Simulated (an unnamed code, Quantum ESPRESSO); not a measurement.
# Tuning the work function of Ti(0001), part 4 of 9

Aim: how a monolayer of each of several elements shifts the work function of Ti(0001).

Quantum ESPRESSO 7.5; plane-wave DFT, PBE, GBRV ultrasoft pseudopotentials; geometry by the unnamed code with PAW datasets.

So far. Step 4 (Projections on atomic orbitals, clean face): The atomic orbitals miss 2.8 % of the occupied states, so charges and projections are rough. Step 5 (Relaxation with the unnamed code, P overlayer): The relaxation lowers the energy by 2 meV an atom. Held were the atoms numbered 1 and 2; the forces quoted are those on the free ones.

## 6. Self-consistent run, P overlayer

Level of this step: plane-wave DFT, PBE, GBRV ultrasoft pseudopotentials (Quantum ESPRESSO 7.5).

Contents of P.esm.in:

```
&control
  prefix = 'P.esm'
  outdir = './out'
  pseudo_dir = './pseudo'
  calculation = 'scf'
  tprnfor = .true.
/
&system
  ibrav = 0
  nat = 5
  ntyp = 2
  ecutwfc = 40
  ecutrho = 200
  occupations = 'smearing'
  smearing = 'mv'
  degauss = 0.02
  assume_isolated = 'esm'
  esm_bc = 'bc1'
/
&electrons
  conv_thr = 1e-07
  mixing_beta = 0.4
  electron_maxstep = 120
  mixing_mode = 'local-TF'
/
ATOMIC_SPECIES
  Ti  47.8670  ti_pbe_v1.4.uspp.F.UPF
  P   30.9738  p_pbe_v1.5.uspp.F.UPF
CELL_PARAMETERS angstrom
  2.95000000002073 0.00000000000000 0.00000000000000
  1.47500000001037 2.55477494118205 0.00000000000000
  0.00000000000000 0.00000000000000 26.02690000000000
ATOMIC_POSITIONS crystal
  Ti  0.666666666667 0.666666666667 -0.173391140326
  Ti  -0.000000000000 -0.000000000000 -0.083395789326
  Ti  0.666666666667 0.666666666667 0.008013222325
  Ti  -0.000000000000 -0.000000000000 0.095814339618
  P   0.333333333333 0.333333333333 0.173391140326
K_POINTS automatic
  12 12 1 0 0 0
```

Started as:

```sh
OMP_NUM_THREADS=1 mpirun -n 2 pw.x -nk 2 -in P.esm.in > P.esm.out
```

The program printed:

```text
[banner, memory and clock lines left out]
Program PWSCF v.7.5 starts

          URL

     Message from routine setup:
     using ibrav=0 with symmetry is DISCOURAGED, use correct ibrav instead

     G-vector sticks info

     bravais-lattice index     =            0
     lattice parameter (alat)  =       5.5747  a.u.
     unit-cell volume          =    1323.7126 (a.u.)^3
     number of atoms/cell      =            5
     number of atomic types    =            2
     number of electrons       =        53.00
     number of Kohn-Sham states=           32
     kinetic-energy cutoff     =      40.0000  Ry
     charge density cutoff     =     200.0000  Ry
     scf convergence threshold =      1.0E-07
     mixing beta               =       0.4000
     number of iterations used =            8  local-TF  mixing
     Exchange-correlation=  SLA  PW   PBX  PBC
                           (   1   4   3   4   0   0   0)

     Effective Screening Medium Method
     Boundary Conditions: Vacuum-Slab-Vacuum
     total charge in unit cell        =   0.0000
     grid points for fit at edges     =        4

     celldm(1)=   5.574692  celldm(2)=   0.000000  celldm(3)=   0.000000
     celldm(4)=   0.000000  celldm(5)=   0.000000  celldm(6)=   0.000000

     crystal axes: (cart. coord. in units of alat)
               a(1) = (   1.000000   0.000000   0.000000 )
               a(2) = (   0.500000   0.866025   0.000000 )
               a(3) = (   0.000000   0.000000   8.822678 )

     reciprocal axes: (cart. coord. in units 2 pi/alat)
               b(1) = (  1.000000 -0.577350  0.000000 )
               b(2) = (  0.000000  1.154701  0.000000 )
               b(3) = (  0.000000  0.000000  0.113344 )

     PseudoPot. # 1 for Ti read from file:
     ./pseudo/ti_pbe_v1.4.uspp.F.UPF
     Pseudo is Ultrasoft + core correction, Zval = 12.0
     Generated by new atomic code, or converted to UPF format
     Using radial grid of  851 points,  6 beta functions with:
                l(1) =   0
                l(2) =   0
                l(3) =   1
                l(4) =   1
                l(5) =   2
                l(6) =   2
     Q(r) pseudized with  6 coefficients,  rinner =    1.000   1.000   1.000
                                                       1.000   1.000

     PseudoPot. # 2 for P  read from file:
     ./pseudo/p_pbe_v1.5.uspp.F.UPF
     Pseudo is Ultrasoft + core correction, Zval =  5.0
     Generated by new atomic code, or converted to UPF format
     Using radial grid of  903 points,  6 beta functions with:
                l(1) =   0
                l(2) =   0
                l(3) =   1
                l(4) =   1
                l(5) =   2
                l(6) =   2
     Q(r) pseudized with  8 coefficients,  rinner =    1.300   1.300   1.300
                                                       1.300   1.300

     atomic species   valence    mass     pseudopotential
     Ti               12.00    47.86700     Ti( 1.00)
     P                 5.00    30.97380     P ( 1.00)

      6 Sym. Ops. (no inversion) found

   Cartesian axes

     site n.     atom                  positions (alat units)
         1        Ti     tau(   1) = (   1.0000000   0.5773503  -1.5297742  )
         2        Ti     tau(   2) = (  -0.0000000  -0.0000000  -0.7357742  )
         3        Ti     tau(   3) = (   1.0000000   0.5773503   0.0706981  )
         4        Ti     tau(   4) = (   0.0000000   0.0000000   0.8453391  )
         5        P      tau(   5) = (   0.5000000   0.2886751   1.5297742  )

     number of k points=    19  Marzari-Vanderbilt smearing, width (Ry)=  0.0200
                       cart. coord. in units 2pi/alat
        k(    1) = (   0.0000000   0.0000000   0.0000000), wk =   0.0138889
        k(    2) = (   0.0000000   0.0962250   0.0000000), wk =   0.0833333
        k(    3) = (   0.0000000   0.1924501   0.0000000), wk =   0.0833333
        k(    4) = (   0.0000000   0.2886751   0.0000000), wk =   0.0833333
        k(    5) = (   0.0000000   0.3849002   0.0000000), wk =   0.0833333
        k(    6) = (   0.0000000   0.4811252   0.0000000), wk =   0.0833333
        k(    7) = (   0.0000000  -0.5773503   0.0000000), wk =   0.0416667
        k(    8) = (   0.0833333   0.1443376   0.0000000), wk =   0.0833333
        k(    9) = (   0.0833333   0.2405626   0.0000000), wk =   0.1666667
        k(   10) = (   0.0833333   0.3367877   0.0000000), wk =   0.1666667
        k(   11) = (   0.0833333   0.4330127   0.0000000), wk =   0.1666667
        k(   12) = (   0.0833333  -0.6254628   0.0000000), wk =   0.1666667
        k(   13) = (   0.1666667   0.2886751   0.0000000), wk =   0.0833333
        k(   14) = (   0.1666667   0.3849002   0.0000000), wk =   0.1666667
        k(   15) = (   0.1666667  -0.6735753   0.0000000), wk =   0.1666667
        k(   16) = (   0.1666667  -0.5773503   0.0000000), wk =   0.0833333
        k(   17) = (   0.2500000  -0.7216878   0.0000000), wk =   0.0833333
        k(   18) = (   0.2500000  -0.6254628   0.0000000), wk =   0.1666667
        k(   19) = (   0.3333333  -0.5773503   0.0000000), wk =   0.0277778

     Dense  grid:    63437 G-vectors     FFT dimensions: (  25,  25, 225)

     Smooth grid:    45343 G-vectors     FFT dimensions: (  24,  24, 200)

     Check: negative core charge=   -0.000003

     Initial potential from superposition of free atoms

     starting charge      48.9997, renormalised to      53.0000

     negative rho (up, down):  1.102E-02 0.000E+00
     Starting wfcs are   44 randomized atomic wfcs

     Self-consistent Calculation

     iteration #  1     ecut=    40.00 Ry     beta= 0.40
     Davidson diagonalization with overlap
     c_bands:  3 eigenvalues not converged
     c_bands:  3 eigenvalues not converged
     c_bands:  4 eigenvalues not converged
     c_bands:  3 eigenvalues not converged
     c_bands:  1 eigenvalues not converged
     c_bands:  2 eigenvalues not converged
     c_bands:  1 eigenvalues not converged
     c_bands:  3 eigenvalues not converged
     c_bands:  3 eigenvalues not converged
     ethr =  1.00E-02,  avg # of iterations = 18.8

     negative rho (up, down):  6.580E-02 0.000E+00

     total energy              =    -507.35285525 Ry
     estimated scf accuracy    <     501.44985726 Ry

     iteration #  2     ecut=    40.00 Ry     beta= 0.40
     Davidson diagonalization with overlap
     ethr =  1.00E-02,  avg # of iterations =  2.7

     negative rho (up, down):  1.411E-01 0.000E+00

     total energy              =    -491.54650382 Ry
     estimated scf accuracy    <     376.36900815 Ry

[...]
k = 0.0000 0.0962 0.0000 (  5701 PWs)   bands (ev):

   -62.0769 -61.8752 -61.8188 -61.7487 -38.4945 -38.3071 -38.1028 -38.0645
   -38.0574 -37.8998 -37.8761 -37.8704 -37.8209 -37.8188 -37.7812 -37.7590
   -17.0164 -10.6307  -9.7867  -8.8316  -7.8672  -6.3772  -5.2718  -4.9479
    -4.7837  -4.6108  -4.5576  -4.3870  -4.3039  -4.2301  -4.1810  -4.0844

          k = 0.0000 0.1925 0.0000 (  5696 PWs)   bands (ev):

   -62.0638 -61.8616 -61.8044 -61.7401 -38.4709 -38.2909 -38.1749 -38.0860
   -38.0773 -37.9748 -37.9378 -37.8962 -37.8548 -37.8405 -37.8309 -37.7731
   -16.6145 -10.0966  -9.2935  -8.3995  -7.4492  -6.3116  -5.5267  -5.3177
    -5.1336  -4.9298  -4.8288  -4.5725  -4.2468  -4.0926  -4.0477  -3.9955

          k = 0.0000 0.2887 0.0000 (  5682 PWs)   bands (ev):

   -62.0458 -61.8431 -61.7840 -61.7290 -38.4423 -38.3052 -38.2487 -38.1345
   -38.1044 -38.0650 -38.0271 -37.9238 -37.9238 -37.8692 -37.8509 -37.7931
   -15.9655  -9.3017  -8.5896  -7.8595  -7.0449  -6.5367  -5.9152  -5.8366
    -5.5903  -5.2261  -5.0480  -4.6997  -4.4103  -4.2218  -4.1196  -3.8730

          k = 0.0000 0.3849 0.0000 (  5658 PWs)   bands (ev):

   -62.0278 -61.8246 -61.7622 -61.7191 -38.4311 -38.3947 -38.2628 -38.2142
   -38.1454 -38.1313 -38.0858 -37.9587 -37.9513 -37.8970 -37.8754 -37.8136
   -15.1156  -8.4768  -8.1059  -7.7809  -7.3506  -6.7737  -6.3183  -6.0774
    -5.7919  -5.3378  -5.0777  -4.6280  -4.3690  -4.3548  -4.2740  -3.9612

          k = 0.0000 0.4811 0.0000 (  5634 PWs)   bands (ev):

   -62.0146 -61.8111 -61.7444 -61.7136 -38.4854 -38.4235 -38.2942 -38.2718
   -38.2053 -38.1509 -38.0858 -37.9714 -37.9680 -37.9169 -37.9015 -37.8289
   -14.2031  -9.4742  -7.7151  -7.4565  -7.2113  -6.9601  -6.5070  -6.1591
    -5.8542  -5.4313  -4.9171  -4.5424  -4.2768  -4.1909  -4.0696  -3.9660

          k = 0.0000-0.5774 0.0000 (  5652 PWs)   bands (ev):

   -62.0097 -61.8062 -61.7371 -61.7123 -38.5127 -38.4336 -38.3175 -38.2832
   -38.2250 -38.1581 -38.0772 -37.9788 -37.9684 -37.9241 -37.9150 -37.8345
   -13.7086 -10.1426  -7.4975  -7.3797  -7.1324  -7.0974  -6.5573  -6.1472
    -5.8136  -5.4853  -4.8494  -4.6110  -4.1625  -4.1136  -4.0698  -3.6539

          k = 0.0833 0.1443 0.0000 (  5679 PWs)   bands (ev):

   -62.0679 -61.8660 -61.8090 -61.7428 -38.4782 -38.2954 -38.1497 -38.0814
   -38.0703 -37.9497 -37.9132 -37.8938 -37.8468 -37.8308 -37.8141 -37.7724
   -16.7475 -10.2696  -9.4516  -8.5342  -7.5750  -6.3145  -5.4273  -5.2256
    -4.9714  -4.8567  -4.7915  -4.5247  -4.1936  -4.1514  -4.0997  -4.0185

          k = 0.0833 0.2406 0.0000 (  5695 PWs)   bands (ev):

   -62.0524 -61.8499 -61.7916 -61.7330 -38.4517 -38.2854 -38.2286 -38.1161
   -38.0955 -38.0270 -37.9907 -37.9305 -37.8981 -37.8564 -37.8388 -37.7947
   -16.2213  -9.5985  -8.8431  -8.0317  -7.1134  -6.3344  -5.7525  -5.5988
    -5.4927  -5.1978  -4.9575  -4.6995  -4.3548  -4.2536  -4.0004  -3.8482

          k = 0.0833 0.3368 0.0000 (  5658 PWs)   bands (ev):

   -62.0344 -61.8314 -61.7704 -61.7226 -38.4288 -38.3516 -38.2537 -38.1768
   -38.1337 -38.1044 -38.0661 -37.9668 -37.9369 -37.8936 -37.8595 -37.8181
   -15.4675  -8.7422  -8.1213  -7.6176  -7.1516  -6.6186  -6.1881  -5.9730
    -5.7131  -5.3856  -5.2127  -4.7938  -4.5646  -4.4601  -4.1829  -3.9056

          k = 0.0833 0.4330 0.0000 (  5637 PWs)   bands (ev):

   -62.0188 -61.8154 -61.7503 -61.7151 -38.4500 -38.4104 -38.2713 -38.2467
   -38.1802 -38.1566 -38.0867 -37.9889 -37.9604 -37.9266 -37.8820 -37.8380
   -14.5645  -8.7640  -7.8764  -7.4893  -7.1846  -6.7685  -6.4146  -6.1051
    -5.8435  -5.4238  -5.0726  -4.8451  -4.6127  -4.3432  -4.2879  -3.9498

          k = 0.0833-0.6255 0.0000 (  5638 PWs)   bands (ev):

   -62.0097 -61.8062 -61.7371 -61.7123 -38.4965 -38.4247 -38.3023 -38.2748
   -38.2146 -38.1769 -38.0750 -38.0023 -37.9652 -37.9509 -37.8984 -37.8496
   -13.7750  -9.8593  -7.4389  -7.2931  -7.0677  -6.9462  -6.5014  -6.1185
    -5.8274  -5.4845  -4.9877  -4.9145  -4.5307  -4.2435  -4.0409  -3.8119

          k = 0.1667 0.2887 0.0000 (  5665 PWs)   bands (ev):

   -62.0368 -61.8339 -61.7734 -61.7239 -38.4296 -38.3268 -38.2512 -38.1665
   -38.1320 -38.0845 -38.0526 -37.9778 -37.9383 -37.8828 -37.8551 -37.8305
   -15.5878  -8.8457  -8.1842  -7.5862  -6.8632  -6.4289  -6.1712  -5.9024
    -5.7055  -5.5143  -5.2479  -4.8779  -4.7216  -4.5037  -4.1578  -3.8884

          k = 0.1667 0.3849 0.0000 (  5647 PWs)   bands (ev):

   -62.0212 -61.8179 -61.7537 -61.7160 -38.4234 -38.3872 -38.2595 -38.2179
   -38.1784 -38.1432 -38.0824 -38.0124 -37.9772 -37.9187 -37.8802 -37.8579
   -14.7639  -8.0775  -7.8686  -7.4840  -7.0381  -6.6159  -6.2200  -5.9935
    -5.8279  -5.6072  -5.4351  -5.3405  -4.8688  -4.6280  -4.2678  -3.9937

          k = 0.1667-0.6736 0.0000 (  5625 PWs)   bands (ev):

   -62.0097 -61.8062 -61.7372 -61.7121 -38.4572 -38.4055 -38.2724 -38.2560
   -38.2151 -38.1851 -38.0760 -38.0398 -38.0047 -37.9518 -37.8950 -37.8786
   -13.8938  -9.1447  -7.2994  -7.0788  -6.9098  -6.6954  -6.3950  -6.0580
    -6.0365  -5.7262  -5.4196  -5.1001  -4.8576  -4.6273  -4.4025  -3.8587

          k = 0.1667-0.5774 0.0000 (  5626 PWs)   bands (ev):

   -62.0055 -61.8020 -61.7301 -61.7118 -38.4748 -38.4104 -38.2840 -38.2621
   -38.2288 -38.2008 -38.0667 -38.0520 -38.0144 -37.9655 -37.8978 -37.8887
   -13.4359  -9.7432  -7.0963  -6.9928  -6.8701  -6.7180  -6.3963  -6.2291
    -5.9724  -5.7417  -5.4161  -5.0019  -4.8594  -4.6109  -4.3457  -3.7572

          k = 0.2500-0.7217 0.0000 (  5648 PWs)   bands (ev):

   -62.0097 -61.8063 -61.7373 -61.7121 -38.4324 -38.3927 -38.2806 -38.2373
   -38.2137 -38.1728 -38.0824 -38.0589 -38.0265 -37.9512 -37.9104 -37.8814
   -13.9477  -8.5608  -7.2872  -7.0823  -6.8458  -6.7459  -6.3108  -6.1830
    -5.9460  -5.7598  -5.5164  -5.3882  -4.9415  -4.8884  -4.4703  -3.8872

          k = 0.2500-0.6255 0.0000 (  5637 PWs)   bands (ev):

   -62.0031 -61.7996 -61.7254 -61.7122 -38.4328 -38.3918 -38.3088 -38.2370
   -38.2277 -38.1830 -38.0996 -38.0899 -38.0412 -37.9905 -37.9131 -37.8988
   -13.2826  -9.1533  -7.5701  -6.7350  -6.6840  -6.5181  -6.3816  -6.2577
    -6.0422  -5.7199  -5.5433  -5.1293  -5.0776  -4.9048  -4.6744  -3.7182

          k = 0.3333-0.5774 0.0000 (  5646 PWs)   bands (ev):

   -62.0007 -61.7971 -61.7179 -61.7154 -38.3887 -38.3833 -38.3673 -38.2097
   -38.2054 -38.1930 -38.1330 -38.1168 -38.0389 -38.0216 -37.9122 -37.9096
   -13.0218  -8.7021  -8.5111  -6.5406  -6.3606  -6.3191  -6.2989  -6.2869
    -6.1489  -5.7961  -5.5867  -5.1498  -5.0602  -5.0305  -4.8401  -3.6051

     the Fermi energy is    -5.1188 ev

!    total energy              =    -492.45257860 Ry
     estimated scf accuracy    <       0.00000005 Ry
     smearing contrib. (-TS)   =       0.00024342 Ry
     internal energy E=F+TS    =    -492.45282202 Ry

     The total energy is F=E-TS. E is the sum of the following terms:
     one-electron contribution =    8394.54605113 Ry
     hartree contribution      =   -4213.60373723 Ry
     xc contribution           =     -77.85242988 Ry
     ewald contribution        =   -4595.54270603 Ry

     convergence has been achieved in  80 iterations

     negative rho (up, down):  6.379E-03 0.000E+00

     Forces acting on atoms (cartesian axes, Ry/au):

     atom    1 type  1   force =     0.00000000    0.00000000    0.02514588
     atom    2 type  1   force =     0.00000000    0.00000000   -0.02525073
     atom    3 type  1   force =    -0.00000000   -0.00000000    0.00188314
     atom    4 type  1   force =     0.00000000    0.00000000   -0.00408873
     atom    5 type  2   force =     0.00000000    0.00000000    0.00231118

     Total force =     0.035993     Total SCF correction =     0.001109

     XML data file, charge density, pseudopotentials, collected wavefunctions

Note: The following floating-point exceptions are signalling: IEEE_DIVIDE_BY_ZERO IEEE_UNDERFLOW_FLAG
Note: The following floating-point exceptions are signalling: IEEE_DIVIDE_BY_ZERO IEEE_UNDERFLOW_FLAG
```

Read from the output:

- free energy: -6700.1587 eV
- Fermi energy: -5.119 eV
- vacuum line at the upper end of the cell, over the Fermi level: 5.791 eV

The potential energy, planar mean oscillates, so the rows of the table below give means over windows of 2.32 Å about each position, cut where the curve ends. Its maxima inside the range that stand out by 2 % of the span (Å: eV): -3.4: -0.152, -0.9: -0.211, 1.4: -0.520, 3.6: -1.51. Its minima: -4.5: -19.6, -2.2: -19.3, 0.2: -19.2, 2.5: -19.2, 4.5: -16.5.

Electrostatic potential energy of an electron; zero at the Fermi level. Table of potential energy, planar mean by z; means over each step:

```csv
z (Å),"potential energy, planar mean (eV)"
-11.80,4.45
-9.48,4.44
-7.16,4.04
-4.84,-8.50
-2.52,-8.65
-0.20,-8.59
2.12,-8.75
4.44,-6.70
6.76,5.43
9.08,5.79
11.40,5.79
```

The covered face stands at 5.79 eV against 4.41 eV when clean.

Inside the slab this potential holds the local part of the pseudopotentials, which can be repulsive at the nuclei; only its value in the vacuum has a meaning of its own.

(Part 4 of 9 ends here.)

[Logs are printed without paths, hosts, clocks, repeated set-up lines and the standing remarks that a program may print on its own settings, such as how far it seeks lower states.]

[Hosts, paths, dates, database ids (printed as entryN), source tags and the programs' standing remarks are cut or masked in the printed files.]

[Maps of the electrostatic potential energy from the unnamed code leave out the sawtooth potential of an applied field or a dipole correction, so their vacuum need not be flat; planar profiles and work functions include it.]
